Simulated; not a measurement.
**CoCl2, rutile type: two electronic states of one cell**

An SCF can end in more than one state. Here CoCl2, rutile type, a borrowed structure type, volume estimated, is run from each state found earlier: which lies lowest, and what else changes?

Method: DFT, PBEsol, with U_eff = 3.56 eV on Co d, plane waves, PAW.

### Step 1. The cell

It takes space group P4_2/mnm (No. 136, tetragonal). Conventional cell: a = 5.783 Å, b = 5.783 Å, c = 3.802 Å, α = 90.00°, β = 90.00°, γ = 90.00°. Around Co (site symmetry mmm) lie 6 Cl at 2.49 Å. Around Cl (site symmetry m2m) lie 3 Co at 2.49 Å.

Its coordinates follow in the input file.

The states: A, Co1 up, Co2 up (collinear spin); B, Co1 up, Co2 down (collinear spin). Each run reads its own saved solution as saved_state.

### Step 2. Run from state A

The input, input.yaml:

```yaml
crystal:
  lattice:
    - [5.78325219, 0.0, 0.0]
    - [0.0, 5.78325219, 0.0]
    - [0.0, 0.0, 3.80163052]
  atoms:
    - { symbol: Co, position: [0.0, 0.0, 0.0], spin: 3.0 }
    - { symbol: Co, position: [0.5, 0.5, 0.5], spin: 3.0 }
    - { symbol: Cl, position: [0.304, 0.304, 0.0] }
    - { symbol: Cl, position: [0.696, 0.696, 0.0] }
    - { symbol: Cl, position: [0.804, 0.196, 0.5] }
    - { symbol: Cl, position: [0.196, 0.804, 0.5] }
kpoints:
  mp_grid: { grid: [4, 4, 6], shift: [0, 0, 0] }
magnetization:
  spin_polarized: true
scf:
  occupations: { method: fermi_dirac, width: 0.0167 }
  lower_state_search: "off"
  max_iter: 200
hamiltonian:
  pseudopotentials: { kind: paw }
  xc: pbesol
  hubbard:
    projectors: all-electron-ortho-atomic
    sites: [{ species: Co, l: d, u_eff: 3.56 }]
basis:
  ecutwfc: 420
  fft_grid_basis: typed
output:
  forces: true
  stress: true
  eigenvalues: true
  bader: true
  populations: true
  elf: true
  write_potential: true
  volumetric_format: npy
  dos:
    e_range: [-12, 8]
    de: 0.05
    projected: { site_lists: { Cl: [Cl], Co: [Co] } }
checkpoint:
  read: saved_state
```

Output, cut to the lines that bear on the results:

```text
Warning: checkpoint.read: basis.xc_grid differs: saved 1, current 2 (points along each axis for each point of the dense box; where the key is left out runs that use forces, runs that use the stress, dielectric runs by a finite field, finite-displacement phonons, runs of [...]
Warning: RAYON_NUM_THREADS=1 ignored (pool sized by the plan → 1); use --threads N
Co: projections on atomic orbitals take those of the free atom [Ne] 3s2 3p6 3d7 4s2, of charge +0.00 (hamiltonian.pseudopotentials.projection_atoms); the dataset's partial waves leave at most 1.4e-6 of an orbital's norm unspanned inside its sphere
Cl: projections on atomic orbitals take those of the free atom [Ne] 3s2 3p5, of charge +0.00 (hamiltonian.pseudopotentials.projection_atoms); the dataset's partial waves leave at most 2.1e-7 of an orbital's norm unspanned inside its sphere
[...]
Pseudopotentials: kind: paw
Pseudopotential: Co, paw, valence charge 17, recommended cutoff 420 eV (normal), Co.paw
Pseudopotential: Cl, paw, valence charge 7, recommended cutoff 420 eV (normal), Cl.paw
Functional definition: PBEsol
[...]
Crystal: 6 atoms, lattice volume = 127.149 Å³
Basis set: ecut = 420 eV, 2497 PW (Γ), exchange–correlation on 80×80×54 points (8 copies of the dense FFT grid, shifted against one another)
Bands: 41, of which v1, the nominal top of the filled ones, is band 31 counted from 1 (30 counted from 0)
Symmetry: 16 space group operations
Space group: P42/mnm (ITA 136), of the structure as read, at distance tolerance 5.0e-5 Å
[...]
Per-site moments (μB) at R_I (Å): [(2.655498827131296, 1.0256157116879265), (2.6554988271312903, 1.025615711687927), (0.110862674989719, 1.0256157116879265), (0.11086267498971901, 1.0256157116879268), (0.11086267498971913, 1.025615711687927), (0.11086267498971913, 1.025615711687927)]
Free energy (F): -14430.193193 eV
[...]
E sigma→0 (E₀):  -14430.193193 eV
Fermi energy:    5.298173 eV
[...]
--- Forces (eV/Å), atoms counted from 1 ---
  atom   1  Co     0.00000000    -0.00000000     0.00000000
  atom   2  Co     0.00000000     0.00000000     0.00000000
  atom   3  Cl     0.10594721     0.10594721     0.00000000
  atom   4  Cl    -0.10594721    -0.10594721     0.00000000
  atom   5  Cl     0.10594721    -0.10594721     0.00000000
  atom   6  Cl    -0.10594721     0.10594721     0.00000000
[...]
--- Stress (GPa, compression-positive) ---
       -3.532188       0.000000       0.000000
        0.000000      -3.532188       0.000000
        0.000000       0.000000      -5.214595
  P = ⅓ Tr σ = -4.0930 GPa (-40.930 kbar)
--- Band table (eV; the first three rows and the last of 48) ---
[...]
Occupation matrices written to <dir>
--- Löwdin populations: 6 sites ---
  site symbol       q [e]    m [muB]
     0     Co     15.8670     2.6813
     1     Co     15.8670     2.6813
     2     Cl      7.4883     0.1553
     3     Cl      7.4883     0.1553
     4     Cl      7.4883     0.1553
     5     Cl      7.4883     0.1553
  spilling = 0.005045 (of n_electrons = 62.000000)
--- Bader charges: 6 sites ---
  site symbol  charge [e]  shift [e]    m [muB]
     0     Co      1.1854     0.0056     2.7053
     1     Co      1.1854     0.0056     2.7053
     2     Cl     -0.5927     0.0028     0.1474
     3     Cl     -0.5927     0.0028     0.1474
     4     Cl     -0.5927     0.0028     0.1474
     5     Cl     -0.5927     0.0028     0.1474
  estimated error of the sums over rays = 1.7e-4 e
```

Run time: 51 s. Hardware: 1 thread of an x86-64 CPU, shared host; peak memory 0.58 GiB.

### Step 3. State A: levels and charges

States per cell by energy window, from dos.tsv and pdos.tsv (tetrahedra; eV from the Fermi level):

```csv
from,to,total,up,down,Cl p,Co s,Co d
-7.0,-6.0,3.31,3.28,0.03,0.80,0.07,2.42
-6.0,-5.0,6.14,4.63,1.52,2.25,0.35,3.44
-5.0,-4.0,5.96,3.93,2.02,2.46,0.18,3.22
-4.0,-3.0,8.11,3.02,5.08,5.71,0.10,2.13
-3.0,-2.0,7.72,3.16,4.55,5.10,0.06,2.44
-2.0,-1.0,6.78,3.99,2.80,5.85,0.01,0.88
-1.0,0.0,0.00,0.00,0.00,0.00,0.00,0.00
0.0,1.0,0.00,0.00,0.00,0.00,0.00,0.00
1.0,2.0,4.74,0.00,4.74,0.36,0.03,4.25
2.0,3.0,1.27,0.01,1.26,0.25,0.01,0.98
3.0,4.0,0.23,0.19,0.04,0.03,0.14,0.00
4.0,5.0,1.82,1.33,0.49,0.34,1.04,0.01
```

On the mesh the valence top lies at -0.99 eV and the conduction bottom at 0.97 eV on this scale.

By element, from the tables in the log (a charge is positive for electrons lost): Löwdin charges also hold the electrons that the projection spills.

```csv
element,atoms,Bader charge (e),Bader volume (Å³),Löwdin charge (e),"Bader moment, size (μB)"
Co,2,+1.19,11.7,+1.13,2.71
Cl,4,-0.59,26.0,-0.49,0.15
```

The Löwdin projection spills 0.5 % of the electrons and depends on the orbitals chosen; where it disagrees with Bader's partition, neither is an observable.

Eigenvalues of the corrected shells' occupation matrices:

```
atom  shell  spin               eigenvalues
 Co1      d    up  1.00 1.00 1.00 1.00 1.00
 Co1      d  down  0.04 0.14 0.15 0.99 0.99
 Co2      d    up  1.00 1.00 1.00 1.00 1.00
 Co2      d  down  0.04 0.14 0.15 0.99 0.99
```

The main site moments: Co1 up, Co2 up.

### Step 4. State B: the run

Edit input.yaml of step 2 so:

```diff
@@ -7,3 +7,3 @@
     - { symbol: Co, position: [0.0, 0.0, 0.0], spin: 3.0 }
-    - { symbol: Co, position: [0.5, 0.5, 0.5], spin: 3.0 }
+    - { symbol: Co, position: [0.5, 0.5, 0.5], spin: -3.0 }
     - { symbol: Cl, position: [0.304, 0.304, 0.0] }
@@ -14,2 +14,16 @@
   mp_grid: { grid: [4, 4, 6], shift: [0, 0, 0] }
+  band_path:
+    path:
+      - [0.0, 0.0, 0.0]
+      - [0.0, 0.5, 0.0]
+      - [0.5, 0.5, 0.0]
+      - [0.0, 0.0, 0.0]
+      - [0.0, 0.0, 0.5]
+      - [0.0, 0.5, 0.5]
+      - [0.5, 0.5, 0.5]
+      - [0.0, 0.0, 0.5]
+      - [0.0, 0.5, 0.0]
+      - [0.0, 0.5, 0.5]
+      - [0.5, 0.5, 0.0]
+    npoints: 6
 magnetization:
```

Output, cut to the lines that bear on the results:

```text
Warning: checkpoint.read: basis.xc_grid differs: saved 1, current 2 (points along each axis for each point of the dense box; where the key is left out runs that use forces, runs that use the stress, dielectric runs by a finite field, finite-displacement phonons, runs of [...]
Warning: RAYON_NUM_THREADS=1 ignored (pool sized by the plan → 1); use --threads N
Co: projections on atomic orbitals take those of the free atom [Ne] 3s2 3p6 3d7 4s2, of charge +0.00 (hamiltonian.pseudopotentials.projection_atoms); the dataset's partial waves leave at most 1.4e-6 of an orbital's norm unspanned inside its sphere
Cl: projections on atomic orbitals take those of the free atom [Ne] 3s2 3p5, of charge +0.00 (hamiltonian.pseudopotentials.projection_atoms); the dataset's partial waves leave at most 2.1e-7 of an orbital's norm unspanned inside its sphere
[...]
[... 2 set-up lines as earlier in the session ...]
[...]
  atom   4  Cl    -0.10839970    -0.10839970     0.00000000
  atom   5  Cl     0.10840004    -0.10840004     0.00000000
  atom   6  Cl    -0.10840004     0.10840004     0.00000000
[...]
--- Stress (GPa, compression-positive) ---
       -3.751320      -0.000011       0.000000
       -0.000011      -3.751320       0.000000
        0.000000       0.000000      -5.742264
  P = ⅓ Tr σ = -4.4150 GPa (-44.150 kbar)
--- Band table (eV; the first three rows and the last of 56) ---
[...]
Occupation matrices written to <dir>
--- Löwdin populations: 6 sites ---
  site symbol       q [e]    m [muB]
     0     Co     15.8823     2.6464
     1     Co     15.8823    -2.6464
     2     Cl      7.4814    -0.0425
     3     Cl      7.4814    -0.0425
     4     Cl      7.4814     0.0425
     5     Cl      7.4814     0.0425
  spilling = 0.004994 (of n_electrons = 62.000000)
--- Bader charges: 6 sites ---
  site symbol  charge [e]  shift [e]    m [muB]
     0     Co      1.1738     0.0057     2.6568
     1     Co      1.1738     0.0058    -2.6568
     2     Cl     -0.5869     0.0029    -0.0334
     3     Cl     -0.5869     0.0029    -0.0334
     4     Cl     -0.5869     0.0029     0.0334
     5     Cl     -0.5869     0.0029     0.0334
  estimated error of the sums over rays = 1.7e-4 e
```

Wall time 64 s (1 thread of an x86-64 CPU, shared host); peak memory 0.81 GiB.

### Step 5. State B: levels and charges

States per cell by energy window, from dos.tsv and pdos.tsv (tetrahedra; eV from the Fermi level):

| from | to | total | up | down | Cl p | Co s | Co d |
| --- | --- | --- | --- | --- | --- | --- | --- |
| -7.0 | -6.0 | 2.84 | 1.42 | 1.42 | 0.79 | 0.08 | 1.95 |
| -6.0 | -5.0 | 6.63 | 3.32 | 3.32 | 2.31 | 0.33 | 3.91 |
| -5.0 | -4.0 | 5.58 | 2.79 | 2.79 | 2.47 | 0.20 | 2.82 |
| -4.0 | -3.0 | 8.22 | 4.11 | 4.11 | 5.58 | 0.08 | 2.41 |
| -3.0 | -2.0 | 7.31 | 3.66 | 3.66 | 4.94 | 0.06 | 2.21 |
| -2.0 | -1.0 | 7.40 | 3.69 | 3.69 | 6.06 | 0.02 | 1.26 |
| -1.0 | 0.0 | 0.00 | 0.00 | 0.00 | 0.00 | 0.00 | 0.00 |
| 0.0 | 1.0 | 0.00 | 0.00 | 0.00 | 0.00 | 0.00 | 0.00 |
| 1.0 | 2.0 | 5.63 | 2.81 | 2.81 | 0.58 | 0.04 | 4.88 |
| 2.0 | 3.0 | 0.37 | 0.19 | 0.19 | 0.07 | 0.00 | 0.30 |
| 3.0 | 4.0 | 0.21 | 0.10 | 0.10 | 0.03 | 0.13 | 0.00 |
| 4.0 | 5.0 | 1.83 | 0.92 | 0.92 | 0.36 | 1.04 | 0.03 |

On the mesh the valence top lies at -1.18 eV and the conduction bottom at 1.19 eV on this scale.

Gathered by element (positive charge: electrons given up): Löwdin charges also hold the electrons that the projection spills.

| element | atoms | Bader charge (e) | Bader volume (Å³) | Löwdin charge (e) | Bader moment, size (μB) |
| --- | --- | --- | --- | --- | --- |
| Co | 2 | +1.17 | 11.7 | +1.12 | 2.66 |
| Cl | 4 | -0.59 | 25.9 | -0.48 | 0.03 |

The Löwdin projection spills 0.5 % of the electrons and depends on the orbitals chosen; where it disagrees with Bader's partition, neither is an observable.

Occupation eigenvalues of the Hubbard shells:

```
atom  shell  spin               eigenvalues
 Co1      d    up  0.99 1.00 1.00 1.00 1.00
 Co1      d  down  0.04 0.15 0.16 0.99 0.99
 Co2      d    up  0.04 0.15 0.16 0.99 0.99
 Co2      d  down  0.99 1.00 1.00 1.00 1.00
```

The main site moments: Co1 up, Co2 down.

### Step 6. Comparison

```
state  free energy (meV/atom)  largest site moment (μB)  size of the net moment (μB/cell)  gap (eV)  pressure (GPa)  largest force (eV/Å)  SCF cycles
    A                    12.0                      2.65                              6.00      1.96            -4.1                  0.15           9
    B                     0.0                      2.62                              0.00      2.37            -4.4                  0.15          10
```

What this shows: State B lies lowest, 12.0 meV per atom under state A. Gaps that take in a band path and gaps read on the mesh alone aren't sampled alike. Every run converged, so convergence alone does not show that a state is the lowest.

Limits of this run: gaps of Fe, Co and Ni magnets can come out low on these datasets.
